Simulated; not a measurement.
Level of theory: DFT PBE, scalar-relativistic, plane waves, PAW. All cells share a 420 eV cutoff and Γ-centred k meshes spaced about 0.3 Å⁻¹ or finer (0.25 for metals, 2π included). No spin polarisation.

A search over trial structures of Ta2NbO4 gave this relaxed cell.

```cif
data_structure
_symmetry_space_group_name_H-M 'P 1'
_symmetry_Int_Tables_number 1
_cell_length_a 5.1335
_cell_length_b 4.7403
_cell_length_c 4.7403
_cell_angle_alpha 103.326
_cell_angle_beta 90.000
_cell_angle_gamma 90.000
_cell_volume 112.25
loop_
_atom_site_label
_atom_site_type_symbol
_atom_site_fract_x
_atom_site_fract_y
_atom_site_fract_z
_atom_site_occupancy
Ta1 Ta 0.50000 0.49735 0.13649 1
Ta2 Ta 0.50000 0.13649 0.49735 1
Nb1 Nb 0.00000 0.52126 0.52126 1
O1 O 0.74691 0.38569 0.78763 1
O2 O 0.25309 0.78763 0.38569 1
O3 O 0.74691 0.78763 0.38569 1
O4 O 0.25309 0.38569 0.78763 1
```

Task: Is this structure dynamically stable?

Result: As far as tested, yes. The phonons at Γ show no imaginary mode. (Phonon run: 6×8×8 k mesh, Gaussian smearing of 0.10 eV.) After random moves of the atoms it relaxes back. Other q points weren't tested. The optical modes at Γ run from 113 to 694 cm⁻¹. Around Ta lie 4 O at 2.04–2.05 Å, 1 Ta at 2.68 Å, 2 Ta at 3.12 Å and 2 Nb at 3.14 Å; around Nb lie 4 O at 2.02 Å and 4 Ta at 3.14 Å; O has 1 Nb at 2.02 Å and 2 Ta at 2.04–2.05 Å.

These runs have no spin–orbit coupling, which can matter for Ta. An odd number of electrons in the primitive cell allows no gap without spin; a larger cell or a magnetic state could open one. Phonons of metals hang on the k mesh and the smearing.

Wall-clock times, where recorded: PBE cell relaxation (7 atoms), 3 min on one thread; PBE phonon run, 5.6 min on 3 threads. They ran on AMD EPYC 7R43 (Zen 3). Launch command of the longer: `dft run input.yaml --threads 3 --pin off --max-ram 7680MiB --backend cpu --events-out ev --progress --plain --runs-dir out`. This isn't a like-for-like benchmark. The hosts were shared with other jobs. The program was a development build.
